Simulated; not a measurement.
# Pressure coefficients of CsBr

```
CELL_PARAMETERS angstrom
0.00000 4.09707 4.09707
4.09707 0.00000 4.09707
4.09707 4.09707 0.00000
ATOMIC_POSITIONS crystal
Cs 0.00000 0.00000 0.00000
Br 0.25000 0.25000 0.25000
```

Conventional cell: a = 8.194 Å, b = 8.194 Å, c = 8.194 Å, α = 90.00°, β = 90.00°, γ = 90.00°. Cs (atom 1) has 4 Br at 3.55 Å as nearest neighbours. Br (atom 2) has 4 Cs at 3.55 Å as nearest neighbours.

The cell was built from the zincblende type and relaxed in the same program, and has space group F-43m; it needn't be a known or the stable phase.

No spin–orbit coupling, which matters for the heavy atoms here.

Method: DFT, PBE, all-electron LAPW, scalar-relativistic.

Sampling and basis: a Γ-centred 11×11×11 k mesh, Fermi–Dirac smearing of 0.08 eV, basis error target 0.25 meV/atom, no spin polarisation.

The cell is scaled evenly with fractional coordinates held. Semilocal gaps are too small, but their slopes carry over better.

```csv
V/V(cell),P (GPa),gap on the k mesh (eV)
0.9750,0.19,4.000
1.0000,0.00,3.970
1.0250,-0.16,3.939
1.0500,-0.30,3.908
```

**Question.** From the rows at 0.9750 and 1.0250, what is the bulk modulus at the cell's volume?

**Answer.** B = −ΔP/Δln V = −[(-0.16) − (0.19)]/0.05001 = 7.0 GPa.

**Question.** What are the gap's volume deformation potential and pressure coefficient?

**Answer.** dEg/dln V = (3.939 − 4.000)/0.05001 = -1.22 eV, and dEg/dP = −(dEg/dln V)/B = 174 meV/GPa: pressure widens the gap.

**Question.** Predict the row at V/V(cell) = 0.9500. How far is a linear estimate of P off?

**Answer.** P = 0.40 GPa, gap 4.031 eV. The linear estimate P(cell) − B ln(V/V(cell)) = 0.36 GPa misses by 0.04 GPa, since the modulus grows under compression.

Timing: 5 timed runs behind this (inputs of 2 atoms) took 36 to 49 s of wall time each (median 37 s), on one thread (processor not recorded). The program was a development build.
